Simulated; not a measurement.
The system is CuF2.

```xyz
6
Lattice="-1.4683 2.5432 4.7375 2.9367 0.0000 4.7375 1.4683 2.5432 0.0000" Properties=species:S:1:pos:R:3 pbc="T T T"
Cu    0.0000    0.0000    0.0000
Cu    1.4683    2.5432    4.7375
F     2.9367    1.6955    5.9313
F     1.4683    4.2387    5.9313
F     1.4683    0.8477    3.5436
F     0.0000    3.3910    3.5436
```

The cell comes from a database or a generator and needn't be the stable form of this composition.

The cell isn't the ideal one: another cell of the same crystal, with 6 atoms.

Base run:

| Item | Value |
| --- | --- |
| Program | unnamed code |
| Functional | PBEsol |
| Potentials or basis | built-in PAW |
| Cutoff | 420 eV |
| Density cutoff | 1680 eV |
| k mesh | 7 × 7 × 7 |
| Occupations | gaussian, width 0.05 eV |
| Spin | collinear spin, antiferromagnetic start |
| Starting moments | [0.6, -0.6, 0.0, 0.0, 0.0, 0.0] μB |
| Hubbard terms | Cu d U = 4 eV |

Its results: band gap on the k mesh 1.05 eV; pressure -4.0 GPa; net moment 0.00 μB per cell; site moments Cu +0.76, -0.76; F -0.04, +0.04 μB; largest force 1.531 eV/Å.

Problem. The run is repeated on the same cell with these changes: hubbard terms from Cu d U = 4 eV to Cu d U = 5 eV. What comes out?

Solution. Band gap on the k mesh 1.52 eV; pressure -4.1 GPa; net moment 0.00 μB per cell; site moments Cu +0.77, -0.77; F +0.08, -0.08 μB; largest force 1.539 eV/Å.

Caveats: the magnetic or orbital state may not be the lowest; odd divisions of the mesh miss points on the zone boundary, where band edges often lie, so the gap on the mesh can be too wide; the PAW data sets come from PBE, with cores solved anew for the run's functional, which leaves a small shift of forces and pressure; forces of over 1 eV/Å show positions far from the minimum, so gaps and moduli don't describe the material at rest.

A k mesh can miss the band edges.

Not every run made on this cell is shown here.

Run times: of two timed runs behind this (PBEsol+U single point; inputs of 6 atoms), the shorter took 2.1 min of wall time and the longer 8.1 min, on 2 threads of Arm Neoverse V2. Launch command: `dft run input.yaml --threads 2 --pin off --max-ram 5632MiB --backend cpu --events-out ev --progress --plain --runs-dir out`. The hosts were shared, and the program was a development build.
